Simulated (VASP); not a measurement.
A run of VASP 6.6.1 is set up as follows.

File INCAR:

```
SYSTEM = Al2GaN3
  ALGO = Normal
  EDIFF = 1E-6
  EDIFFG = -0.01
  ENCUT = 520
  GGA = PE
  IBRION = 2
  ISIF = 3
  ISMEAR = 0
  KPAR = 8
  LASPH = .True.
  LCHARG = .False.
  LREAL = .False.
  LWAVE = .False.
  NELM = 120
  NSW = 90
  PREC = Accurate
  SIGMA = 0.03
```

File KPOINTS:

```
k-points
0
Gamma
  6 6 6
  0 0 0
```

Contents of POSCAR:

```
Al2GaN3
1.0
    4.7350000000     -2.7330000000      0.0000000000
    4.7350000000      2.7330000000      0.0000000000
    0.0000000000      0.0000000000      5.1020000000
Al Ga N
4 2 6
Direct
    0.8332846500      0.5025126000      0.5003920000
    0.4974874000      0.1667153500      0.5003920000
    0.5025126000      0.8332846500      0.0003920000
    0.1667153500      0.4974874000      0.0003920000
    0.1690450100      0.8309549900      0.5003920000
    0.8309549900      0.1690450100      0.0003920000
    0.1666011000      0.4904210800      0.3751470000
    0.5095789200      0.8333989000      0.3751470000
    0.8240029300      0.1759970700      0.3886711100
    0.1759970700      0.8240029300      0.8886711100
    0.4904210800      0.1666011000      0.8751470000
    0.8333989000      0.5095789200      0.8751470000
```

Potentials or basis: VASP PAW PBE potentials, release 64 (Al, Ga_d, N).

Command:

```bash
$ cat potpaw_PBE.64/Al/POTCAR potpaw_PBE.64/Ga_d/POTCAR potpaw_PBE.64/N/POTCAR > POTCAR
$ mpirun -np 8 vasp_std > vasp.out
```

Predict the space group after relaxing (to 0.05 Å).

Cmc2_1 (No. 36).

What does it give for the relaxed volume?

11.00 Å³/atom.

What does it give for the relaxed cell?

a = 5.467 Å, b = 5.467 Å, c = 5.102 Å, α = 90.00°, β = 90.00°, γ = 59.97°.

Predict the band gap on the k mesh.

3.25 eV, direct.

The path:
| step | energy change (eV) | largest force (eV/Å) | pressure (GPa) | volume (Å³) |
| --- | --- | --- | --- | --- |
| 1 | 0.0000 | 0.0268 | -0.04 | 132.05 |
| 2 | -0.0001 | 0.0115 | 0.04 | 132.00 |
| 3 | -0.0001 | 0.0109 | 0.03 | 132.00 |
| 4 | -0.0002 | 0.0083 | 0.01 | 132.02 |

Timing: the PBE cell relaxation behind this (12 atoms in its input) took 3.5 min on 8 MPI ranks of Intel Xeon Platinum 8375C (Ice Lake). The host was shared with other jobs, which can slow a run.
